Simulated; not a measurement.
The elements of this relaxed trial crystal are hidden behind letters.

```
lattice vectors (Å)
   3.6845    0.0000    0.0000
   0.0000    3.6845    0.0000
   0.0000    0.0000   15.6282
fractional positions
X 0.5000 0.5000 0.1643
X 0.0000 0.0000 0.3324
X 0.5000 0.5000 0.5000
X 0.0000 0.0000 0.6676
X 0.5000 0.5000 0.8357
Z 0.0000 0.0000 0.0000
Q 0.0000 0.0000 0.1638
Q 0.5000 0.5000 0.3323
Q 0.0000 0.0000 0.5000
Q 0.5000 0.5000 0.6677
Q 0.0000 0.0000 0.8362
Q 0.5000 0.5000 0.0000
```

All numbers below come from an electronic-structure code, DFT PBE, scalar-relativistic, plane waves, PAW. Cutoff 420 eV, Γ-centred 8×8×2 mesh (12-atom cell), Gaussian smearing of 0.02 eV, no spin polarisation.

- Space group: P4/mmm (No. 123)
- Conventional cell: a = 3.685 Å, c = 15.628 Å
- Volume per atom: 17.68 Å³
- Density: 2.97 g/cm³
- Formation energy: −1.283 eV/atom
- Gap on the 8×8×2 mesh of the 12-atom cell: 1.26 eV

Energies are uncorrected and count from the elements' standard states at the same level.

Q: X is an s-block element of period 3, Z is a d-block element of period 4 and Q is a p-block element of period 3. Which elements are they?

A: X = Mg, Z = Zn, Q = S, so the formula is Mg5ZnS6. Density times volume gives a mean mass of 2.97 × 17.68/1.6605 = 31.6 u per atom, and this set has 31.6 u. Mg on a site of symmetry 4mm is surrounded by 6 S at 2.57–2.63 Å; Zn is surrounded by 6 S at 2.56–2.61 Å; S on a site of symmetry 4mm is surrounded by 1 Zn at 2.56 Å and 5 Mg at 2.61–2.64 Å; 5 more sites not described. Other sets within the hints have nearly the same mass, so mass alone doesn't settle it; this one was computed.

Kohn–Sham gaps at this level usually fall short of measured ones. A structure relaxed within its symmetry needn't be a true minimum. Another cell of Mg5ZnS6 relaxed alike, in P31m, lies 47 meV/atom lower, so this cell isn't the stable form at this level.

Wall times with 12 atoms in the input, where recorded: PBE single point, 10 s; PBE cell relaxation (4 runs), 30 s to 3.7 min each. They ran on one thread of Arm Neoverse N1. Launch command: `dft run input.yaml --threads 1 --pin off --max-ram 2560MiB --backend cpu --events-out ev --progress --plain --runs-dir out`. Each time covers all that its run computed. The hosts were shared with other jobs. The program was a development build.
